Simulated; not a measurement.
All numbers below come from an electronic-structure code, DFT PBE, scalar-relativistic, plane waves, PAW. Cutoff 420 eV, Γ-centred meshes of about 0.25 Å⁻¹ or finer for metals and 0.3 Å⁻¹ for insulators (2π included), Gaussian smearing. Collinear spin where magnetic atoms keep a moment.

Temperature and zero-point effects are left out.

Compare these two cells of NbVTe₄, each relaxed at this level.

A. (ferromagnetic moments up to 1.0 μB)

```yaml
crystal:
  lattice:
    - [3.65304, 0.00000, 0.00000]
    - [-1.82652, 3.16362, 0.00000]
    - [0.00000, 0.00000, 14.59119]
  atoms:
    - { symbol: Nb, position: [0.66667, 0.33333, 0.00000] }
    - { symbol: V, position: [0.00000, 0.00000, 0.50000] }
    - { symbol: Te, position: [0.66667, 0.33333, 0.38117] }
    - { symbol: Te, position: [0.66667, 0.33333, 0.61883] }
    - { symbol: Te, position: [0.00000, 0.00000, 0.12720] }
    - { symbol: Te, position: [0.00000, 0.00000, 0.87280] }
```

B. (ferromagnetic moments up to 1.1 μB)

```yaml
crystal:
  lattice:
    - [3.66163, 0.00000, 0.00000]
    - [-1.83081, 3.17106, 0.00000]
    - [0.00000, 0.00000, 14.58533]
  atoms:
    - { symbol: Nb, position: [0.00000, 0.00000, 0.00000] }
    - { symbol: V, position: [0.00000, 0.00000, 0.50000] }
    - { symbol: Te, position: [0.66667, 0.33333, 0.87292] }
    - { symbol: Te, position: [0.66667, 0.33333, 0.38307] }
    - { symbol: Te, position: [0.33333, 0.66667, 0.61693] }
    - { symbol: Te, position: [0.33333, 0.66667, 0.12708] }
```

Problem. Which would you expect to be lower, and how large is the difference?

Solution. They are level within the accuracy (6 meV/atom apart, with A the lower in these runs). A has Nb and V ordered on 2H molybdenite sites, space group P-6m2 (No. 187), 28.1 Å³/atom and no gap on its mesh; B has space group P-3m1 (No. 164), 28.2 Å³/atom and no gap. In A, Nb is surrounded by 6 Te at 2.81 Å; V has 6 Te at 2.73 Å; around Te on its first site lie 3 V at 2.73 Å; 1 more site not described. In B, Nb has 6 Te at 2.81 Å; V has 6 Te at 2.72 Å; Te on its first site is surrounded by 3 Nb at 2.81 Å; 1 more site not described. Both come from trial cells of a structure search.

For metals, differences of a few meV/atom aren't resolved. Weakly bound directions are ill-defined at this level, which has no dispersion term (P-6m2, P-3m1), and this can change margins and order among such cells. These runs have no spin–orbit coupling, which can matter for Te. Another magnetic order may lie lower. With atoms moved at random, A came back. B had no clear such test and can be a saddle point.

Wall-clock times, where recorded: PBE cell relaxation (2 runs, 6 atoms), 2 to 10 min each on one thread; PBE phonon run, 22 min on 3 threads. They ran on AMD EPYC 9R45 (Zen 5). Launch command of the longest: `dft run input.yaml --threads 3 --pin off --max-ram 7680MiB --backend cpu --events-out ev --progress --plain --runs-dir out`. The times give a sense of scale, and aren't a controlled comparison. The hosts were shared, so the times are rough. The program was a development build.
